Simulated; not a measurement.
Structure: an ordered 8-atom cell of Y3InN4 on the wurtzite lattice (P-6m2) (it has left that coordination), at its r2SCAN minimum. Space group P-6m2 (No. 187), hexagonal; a = 3.972 Å, c = 9.693 Å in the conventional setting, 16.56 Å³ an atom. Around In lie 5 N at 2.29–2.42 Å; around Y lie 5 N at 2.29–2.43 Å; around Y lie 5 N at 2.29–2.49 Å; around N lie 4 Y at 2.29–2.43 Å and 1 In at 2.42 Å; around N lie 5 Y at 2.29–2.49 Å; around N lie 3 In at 2.29 Å and 2 Y at 2.36 Å.

```cif
data_structure
_symmetry_space_group_name_H-M 'P-6m2'
_symmetry_Int_Tables_number 187
_cell_length_a 3.9724
_cell_length_b 3.9724
_cell_length_c 9.6933
_cell_angle_alpha 90.000
_cell_angle_beta 90.000
_cell_angle_gamma 120.000
_cell_volume 132.47
loop_
_atom_site_label
_atom_site_type_symbol
_atom_site_symmetry_multiplicity
_atom_site_Wyckoff_symbol
_atom_site_fract_x
_atom_site_fract_y
_atom_site_fract_z
_atom_site_occupancy
In1 In 1 d 0.33333 0.66667 0.50000 1
Y1 Y 1 c 0.33333 0.66667 0.00000 1
Y2 Y 2 i 0.66667 0.33333 0.74328 1
N1 N 2 h 0.33333 0.66667 0.74952 1
N2 N 1 e 0.66667 0.33333 0.00000 1
N3 N 1 f 0.66667 0.33333 0.50000 1
```

The questions ask for values computed with an electronic-structure code on this geometry. No spin polarisation. The prototype was imposed, so other structures may be more stable.

Given (12×12×4 mesh): The PBE gap is direct at Γ: 0.75 eV.

Q: Estimate the gap with HSE06 on 6×6×2.

A: With HSE06 the gap is 1.68 eV and direct, at Γ. The gap differs by +0.93 eV from PBE's.

Q: Estimate the gap with PBE0 on 6×6×2.

A: With PBE0 the gap is 2.34 eV and direct, at Γ. The gap differs by +1.59 eV from PBE's.

Q: Roughly how does the cost of the PBE0 run (6×6×2) compare with r2SCAN's (12×12×4)?

A: About 5 times as much (7 core-minutes against 80 core-seconds, on 4 threads of Arm Neoverse V2, with other jobs on the host).

Spin-orbit coupling is left out.

The meshes of the hybrids are coarse, so their gaps aren't converged to the digits shown.
